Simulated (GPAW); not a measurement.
Crystal: GaF.

```xyz
2
Lattice="0.0000 2.5770 2.5770 2.5770 0.0000 2.5770 2.5770 2.5770 0.0000" Properties=species:S:1:pos:R:3 pbc="T T T"
Ga    1.2885    1.2885    1.2885
F     0.0000    0.0000    0.0000
```

The cell was built by a generator and needn't be a form met in nature.

```yaml
Program: GPAW 26.7.0
Task: relaxation of cell and atoms
Functional: revPBE
Dispersion: D3(BJ)
Potentials_or_basis: the program's PAW data sets (release 1.2.1) made for this functional
Cutoff: 800 eV
Basis: pw
k_mesh: 9 × 9 × 9
Occupations: fermi-dirac, width 0.05 eV
Spin: no spin polarisation
```

At the start: pressure 12.5 GPa; volume 17.11 Å³/atom.

Q: Where does the relaxation end?

A: Over 6 steps the energy falls by 347.6 meV/atom and the volume is 24.51 Å³/atom (+43.2 %); space group F-43m (No. 216, to 0.05 Å).

Step by step:
| step | energy change (eV) | largest force (eV/Å) | pressure (GPa) | volume (Å³) |
| --- | --- | --- | --- | --- |
| 1 | 0.0000 | 0.0000 | 12.48 | 34.23 |
| 2 | -0.0768 | 0.0000 | 10.55 | 35.22 |
| 3 | -0.5058 | 0.0000 | 2.29 | 42.62 |
| 4 | -0.5914 | 0.0000 | 6.64 | 45.61 |
| 5 | -0.6881 | 0.0000 | -2.32 | 50.42 |
| 6 | -0.6951 | 0.0000 | -0.22 | 49.03 |

Final structure:
```xyz
2
Lattice="0.0000 2.9049 2.9049 2.9049 0.0000 2.9049 2.9049 2.9049 0.0000" Properties=species:S:1:pos:R:3 pbc="T T T"
Ga    1.4525    1.4525    1.4525
F     0.0000    0.0000    0.0000
```

Caveat: the data sets keep Ga 3d, Li 1s and Be 1s frozen, and some such compounds lay over 1.5 % in volume off other programs; the real-space grid changes only in steps as the cell moves; the volume moved by over 15 % at a fixed basis, so the end points are rough.

Time and hardware: the revPBE+D3(BJ) cell relaxation behind this (2 atoms in its input) took 96 s of wall time on one thread of Arm Neoverse V2. The host was shared, so the time is rough.
